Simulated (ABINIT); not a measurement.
# RuN (P-6m2) in ABINIT: equation of state

Aim: energy against volume of RuN in PBE, for its equilibrium volume and stiffness.

All numbers are computed with ABINIT 10.8.3 (patched build); they aren't measurements. Logs are shortened: lines on timing, memory, paths and dates and some standing lists are left out, and cuts for length are marked. The log counts tension as positive stress, the text compression.

### 1 The crystal as given

Symmetry: P-6m2, No. 187, hexagonal system. Conventional cell: a = 2.983 Å, b = 2.983 Å, c = 2.911 Å, α = 90.00°, β = 90.00°, γ = 120.00°. Around Ru (site symmetry -6m2) lie 6 N at 2.25 Å. N (site symmetry -6m2) is surrounded by 6 Ru at 2.25 Å.

The cell comes from a database or a generator and needn't be the stable form of this composition.

### 2 Equation of state, PBE

run.abi

```
# Datasets: one volume each
ndtset 7
getwfk -1
scalecart1 3*0.9795861087
scalecart2 3*0.9864848297
scalecart3 3*0.9932883884
scalecart4 3*1.0000000000
scalecart5 3*1.0066227096
scalecart6 3*1.0131594038
scalecart7 3*1.0196128224

# Pseudopotentials
pp_dirpath "./"
pseudos "Ru.GGA_PBE-JTH.xml, N.GGA_PBE-JTH.xml"

# Structure
acell 2.98280199 2.9828019944 2.91106696 Angstrom
rprim
     1.0000000000     0.0000000000     0.0000000000
    -0.5000000009     0.8660254032     0.0000000000
     0.0000000000     0.0000000000     1.0000000000
ntypat 2
znucl 44 7
natom 2
typat 1 2
xred
     0.0000000000     0.0000000000     0.0000000000
     0.6666666667     0.3333333333     0.5000000000

# Plane-wave basis
ecut 26.0
pawecutdg 48.0
pawxcdev 0

# k points
kptopt 1
ngkpt 10 10 9
nshiftk 1
shiftk 0.0 0.0 0.0

# Exchange and correlation
ixc 11

# Bands and occupations
nband 15
occopt 3
tsmear 0.05 eV

# SCF cycle
nstep 100
tolvrs 1.0e-9

# Output
iomode 3
prtwf 1
prtden 0
prteig 0
prtebands 0
enunit 2
```

Potentials or basis: JTH PAW PBE v2.0.

On the command line:

```sh
> abinit run.abi > log 2>&1
```

run.abo:

```text
.Version 10.8.3 of ABINIT
 DATASET    1 : space group P-6 m 2 (#187); Bravais hP (primitive hexag.)
================================================================================
 Values of the parameters that define the memory need for DATASET  1.
     intxc =       0    ionmov =       0      iscf =      17    lmnmax =      18
     lnmax =       6     mgfft =      27  mpssoang =       3    mqgrid =    3001
     natom =       2  nloc_mem =       2    nspden =       1   nspinor =       1
    nsppol =       1      nsym =      12    n1xccc =       1    ntypat =       2
    occopt =       3   xclevel =       2
       mpw =         913          nfft =       19683          nkpt =          70
 PAW method is used; the additional fine FFT grid is defined by:
   mgfftf=        36    nfftf =     46656
================================================================================
================================================================================
[... 71 lines left out ...]
 DATASET    7 : space group P-6 m 2 (#187); Bravais hP (primitive hexag.)
================================================================================
 Values of the parameters that define the memory need for DATASET  7.
     intxc =       0    ionmov =       0      iscf =      17    lmnmax =      18
     lnmax =       6     mgfft =      30  mpssoang =       3    mqgrid =    3001
     natom =       2  nloc_mem =       2    nspden =       1   nspinor =       1
    nsppol =       1      nsym =      12    n1xccc =       1    ntypat =       2
    occopt =       3   xclevel =       2
       mpw =        1039          nfft =       24300          nkpt =          70
 PAW method is used; the additional fine FFT grid is defined by:
   mgfftf=        36    nfftf =     46656
================================================================================
================================================================================

--------------------------------------------------------------------------------
------------- Echo of variables that govern the present computation ------------
--------------------------------------------------------------------------------
 -outvars: echo values of preprocessed input variables --------
            acell      5.6366788489E+00  5.6366788572E+00  5.5011192886E+00 Bohr
              amu      1.01070000E+02  1.40067400E+01
             ecut      2.60000000E+01 Hartree
           enunit           2
           getwfk          -1
                       outvar_i_n : Printing only first  50 k-points.
              ixc          11
           jdtset        1    2    3    4    5    6    7
                       outvar_i_n : Printing only first  50 k-points.
         kptrlatt       10    0    0      0   10    0      0    0    9
          kptrlen1     4.84993803E+01
          kptrlen2     4.88409365E+01
          kptrlen3     4.91777812E+01
          kptrlen4     4.95100736E+01
          kptrlen5     4.98379644E+01
          kptrlen6     5.01615966E+01
          kptrlen7     5.04811059E+01
            natom           2
            nband          15
           ndtset           7
            ngfft1         27      27      27
            ngfft2         27      27      27
            ngfft3         27      27      27
            ngfft4         27      27      27
            ngfft5         30      30      27
            ngfft6         30      30      27
            ngfft7         30      30      27
          ngfftdg          36      36      36
             nkpt          70
            nstep         100
             nsym          12
           ntypat           2
                       prtocc : prtvol=0, do not print more k-points.
           occopt           3
        pawecutdg      4.80000000E+01 Hartree
         pawxcdev           0
           prtden           0
        prtebands           0
           prteig           0
            rprim1     9.7958610870E-01  0.0000000000E+00  0.0000000000E+00
                      -4.8979305523E-01  8.4834645476E-01  0.0000000000E+00
                       0.0000000000E+00  0.0000000000E+00  9.7958610870E-01
            rprim2     9.8648482970E-01  0.0000000000E+00  0.0000000000E+00
                      -4.9324241574E-01  8.5432092239E-01  0.0000000000E+00
                       0.0000000000E+00  0.0000000000E+00  9.8648482970E-01
            rprim3     9.9328838840E-01  0.0000000000E+00  0.0000000000E+00
                      -4.9664419509E-01  8.6021297706E-01  0.0000000000E+00
                       0.0000000000E+00  0.0000000000E+00  9.9328838840E-01
            rprim4     1.0000000000E+00  0.0000000000E+00  0.0000000000E+00
                      -5.0000000090E-01  8.6602540320E-01  0.0000000000E+00
                       0.0000000000E+00  0.0000000000E+00  1.0000000000E+00
            rprim5     1.0066227096E+00  0.0000000000E+00  0.0000000000E+00
                      -5.0331135571E-01  8.7176083795E-01  0.0000000000E+00
                       0.0000000000E+00  0.0000000000E+00  1.0066227096E+00
            rprim6     1.0131594038E+00  0.0000000000E+00  0.0000000000E+00
                      -5.0657970281E-01  8.7742178118E-01  0.0000000000E+00
                       0.0000000000E+00  0.0000000000E+00  1.0131594038E+00
            rprim7     1.0196128224E+00  0.0000000000E+00  0.0000000000E+00
                      -5.0980641212E-01  8.8301060563E-01  0.0000000000E+00
                       0.0000000000E+00  0.0000000000E+00  1.0196128224E+00
          spgroup         187
           tolvrs      1.00000000E-09
           tsmear      1.83746611E-03 Hartree
            typat      1  2
           useylm           1
                       outvars : Printing only first  50 k-points.
           xangst1     0.0000000000E+00  0.0000000000E+00  0.0000000000E+00
                       1.4609556956E+00  8.4348316573E-01  1.4258203778E+00
           xangst2     0.0000000000E+00  0.0000000000E+00  0.0000000000E+00
                       1.4712444550E+00  8.4942338372E-01  1.4358616971E+00
           xangst3     0.0000000000E+00  0.0000000000E+00  0.0000000000E+00
                       1.4813912892E+00  8.5528166119E-01  1.4457645046E+00
           xangst4     0.0000000000E+00  0.0000000000E+00  0.0000000000E+00
                       1.4914009934E+00  8.6106076662E-01  1.4555334800E+00
           xangst5     0.0000000000E+00  0.0000000000E+00  0.0000000000E+00
                       1.5012781090E+00  8.6676332203E-01  1.4651730556E+00
           xangst6     0.0000000000E+00  0.0000000000E+00  0.0000000000E+00
                       1.5110269413E+00  8.7239181295E-01  1.4746874328E+00
           xangst7     0.0000000000E+00  0.0000000000E+00  0.0000000000E+00
                       1.5206515762E+00  8.7794859851E-01  1.4840805996E+00
            xcart1     0.0000000000E+00  0.0000000000E+00  0.0000000000E+00
                       2.7608061468E+00  1.5939521750E+00  2.6944100187E+00
            xcart2     0.0000000000E+00  0.0000000000E+00  0.0000000000E+00
                       2.7802490841E+00  1.6051775602E+00  2.7133853623E+00
            xcart3     0.0000000000E+00  0.0000000000E+00  0.0000000000E+00
                       2.7994238218E+00  1.6162481002E+00  2.7320989563E+00
            xcart4     0.0000000000E+00  0.0000000000E+00  0.0000000000E+00
                       2.8183394214E+00  1.6271690267E+00  2.7505596443E+00
            xcart5     0.0000000000E+00  0.0000000000E+00  0.0000000000E+00
                       2.8370044649E+00  1.6379452946E+00  2.7687758021E+00
            xcart6     0.0000000000E+00  0.0000000000E+00  0.0000000000E+00
                       2.8554270879E+00  1.6485816010E+00  2.7867553693E+00
            xcart7     0.0000000000E+00  0.0000000000E+00  0.0000000000E+00
                       2.8736150119E+00  1.6590824038E+00  2.8045058821E+00
             xred      0.0000000000E+00  0.0000000000E+00  0.0000000000E+00
                       6.6666666667E-01  3.3333333333E-01  5.0000000000E-01
            znucl       44.00000    7.00000

================================================================================

 chkinp: Checking input parameters for consistency, jdtset=   1.

 chkinp: Checking input parameters for consistency, jdtset=   2.

 chkinp: Checking input parameters for consistency, jdtset=   3.

 chkinp: Checking input parameters for consistency, jdtset=   4.
[... 31 lines left out ...]
 getcut: wavevector=  0.0000  0.0000  0.0000  ngfft=  27  27  27
         ecut(hartree)=     26.000   => boxcut(ratio)=   2.05345

 Fine grid specifications (used for densities):

 getcut: wavevector=  0.0000  0.0000  0.0000  ngfft=  36  36  36
         ecut(hartree)=     48.000   => boxcut(ratio)=   2.09050

--- Pseudopotential description ------------------------------------------------
- pspini: atom type   1  psp file is ./Ru.GGA_PBE-JTH.xml
 Pseudopotential format is: paw10
 basis_size (lnmax)=  6 (lmn_size= 18), orbitals=   0   0   1   1   2   2
 Spheres core radius: rc_sph= 2.21046734
 Shapefunction is SIN type: shapef(r)=[sin(pi*r/rshp)/(pi*r/rshp)]**2
 Radius for shape functions =  2.00219127
 Compensation charge density is not taken into account in XC energy/potential

- pspini: atom type   2  psp file is ./N.GGA_PBE-JTH.xml
 Pseudopotential format is: paw10
 basis_size (lnmax)=  4 (lmn_size=  8), orbitals=   0   0   1   1
 Spheres core radius: rc_sph= 1.20497474
 Shapefunction is SIN type: shapef(r)=[sin(pi*r/rshp)/(pi*r/rshp)]**2
 Radius for shape functions =  1.00243812
 Compensation charge density is not taken into account in XC energy/potential

   7.40299211E+02                                ecore*ucvol(ha*bohr**3)
--------------------------------------------------------------------------------

[... 7 lines left out ...]

     iter   Etot(hartree)      deltaE(h)  residm     nres2
 ETOT  1  -102.36003799727    -1.024E+02 1.449E+01 1.237E+01
 ETOT  2  -105.71701512829    -3.357E+00 3.789E-01 3.124E+01
 ETOT  3  -105.65744733858     5.957E-02 1.683E-01 1.969E+00
 ETOT  4  -105.65922071346    -1.773E-03 2.535E-02 1.886E+00
 ETOT  5  -105.65601020740     3.211E-03 9.176E-03 1.372E-01
 ETOT  6  -105.65584153932     1.687E-04 3.239E-03 6.855E-03
 ETOT  7  -105.65586358665    -2.205E-05 3.341E-04 6.052E-03
 ETOT  8  -105.65585499703     8.590E-06 2.498E-04 1.055E-04
 ETOT  9  -105.65585555632    -5.593E-07 1.347E-04 5.173E-05
 ETOT 10  -105.65585550891     4.740E-08 1.174E-04 5.603E-06
 ETOT 11  -105.65585550478     4.131E-09 6.571E-05 1.624E-06
[... 1276 lines left out ...]
 Cartesian components of stress tensor (hartree/bohr^3)
  sigma(1 1)=  1.05308630E-03  sigma(3 2)=  0.00000000E+00
  sigma(2 2)=  1.05308625E-03  sigma(3 1)=  0.00000000E+00
  sigma(3 3)=  1.35650525E-03  sigma(2 1)=  5.63671115E-11

-Cartesian components of stress tensor (GPa)         [Pressure= -3.3958E+01 GPa]
- sigma(1 1)=  3.09828685E+01  sigma(3 2)=  0.00000000E+00
- sigma(2 2)=  3.09828671E+01  sigma(3 1)=  0.00000000E+00
- sigma(3 3)=  3.99097624E+01  sigma(2 1)=  1.65837768E-06

== END DATASET(S) ==============================================================
================================================================================

 -outvars: echo values of variables after computation  --------
            acell      5.6366788489E+00  5.6366788572E+00  5.5011192886E+00 Bohr
           etotal1    -1.0565585550E+02
           etotal2    -1.0565425336E+02
           etotal3    -1.0565219874E+02
           etotal4    -1.0564974612E+02
           etotal5    -1.0564694993E+02
           etotal6    -1.0564385321E+02
           etotal7    -1.0564049386E+02
            fcart1    -1.5604979572E-26  9.0095391200E-27 -0.0000000000E+00
                       1.5604979572E-26 -9.0095391200E-27 -0.0000000000E+00
            fcart2     3.0991700542E-27 -7.3361573202E-26 -0.0000000000E+00
                      -3.0991700542E-27  7.3361573202E-26 -0.0000000000E+00
            fcart3    -2.7701479761E-26 -1.2439355329E-26 -0.0000000000E+00
                       2.7701479761E-26  1.2439355329E-26 -0.0000000000E+00
            fcart4     0.0000000000E+00 -4.2362973104E-26 -0.0000000000E+00
                       0.0000000000E+00  4.2362973104E-26 -0.0000000000E+00
            fcart5     3.0371699485E-27 -1.5781597968E-26 -0.0000000000E+00
                      -3.0371699485E-27  1.5781597968E-26 -0.0000000000E+00
            fcart6     1.0561511654E-26 -2.0035272353E-26 -0.0000000000E+00
                      -1.0561511654E-26  2.0035272353E-26 -0.0000000000E+00
            fcart7    -8.9954270168E-27  3.2892243951E-26 -0.0000000000E+00
                       8.9954270168E-27 -3.2892243951E-26 -0.0000000000E+00
            rprim1     9.7958610870E-01  0.0000000000E+00  0.0000000000E+00
[... 30 lines left out ...]
           strten6     9.7776925746E-04  9.7776920808E-04  1.2653998412E-03
                       0.0000000000E+00  0.0000000000E+00  5.8336188492E-11
           strten7     1.0530862963E-03  1.0530862486E-03  1.3565052538E-03
                       0.0000000000E+00  0.0000000000E+00  5.6367111499E-11
           xangst1     0.0000000000E+00  0.0000000000E+00  0.0000000000E+00
                       1.4609556956E+00  8.4348316573E-01  1.4258203778E+00
           xangst2     0.0000000000E+00  0.0000000000E+00  0.0000000000E+00
                       1.4712444550E+00  8.4942338372E-01  1.4358616971E+00
           xangst3     0.0000000000E+00  0.0000000000E+00  0.0000000000E+00
                       1.4813912892E+00  8.5528166119E-01  1.4457645046E+00
           xangst4     0.0000000000E+00  0.0000000000E+00  0.0000000000E+00
                       1.4914009934E+00  8.6106076662E-01  1.4555334800E+00
           xangst5     0.0000000000E+00  0.0000000000E+00  0.0000000000E+00
                       1.5012781090E+00  8.6676332203E-01  1.4651730556E+00
           xangst6     0.0000000000E+00  0.0000000000E+00  0.0000000000E+00
                       1.5110269413E+00  8.7239181295E-01  1.4746874328E+00
           xangst7     0.0000000000E+00  0.0000000000E+00  0.0000000000E+00
                       1.5206515762E+00  8.7794859851E-01  1.4840805996E+00
             xred      0.0000000000E+00  0.0000000000E+00  0.0000000000E+00
                       6.6666666667E-01  3.3333333333E-01  5.0000000000E-01
 Calculation completed.
```

Wall time 3.4 min (1 thread of Arm Neoverse V1, shared host); peak memory 0.16 GiB.

What came out:

- Equilibrium volume: 10.04 Å³/atom (rough: see the caveat)
- Bulk modulus at fixed shape and positions: 304 GPa (rough)

Energy against volume, from the lowest point:
```csv
volume (Å³/atom),energy (meV/atom)
10.542,0.00
10.766,21.80
10.991,49.75
11.215,83.12
11.439,121.17
11.664,163.30
11.888,209.01
```

Caveat: pressures at fixed basis lie under the slope of the energies; the minimum lies near or beyond the end of the volumes run; the cell was scaled at fixed shape and fractional positions, which overstates the stiffness of a crystal with free parameters, most of all of layers and chains.
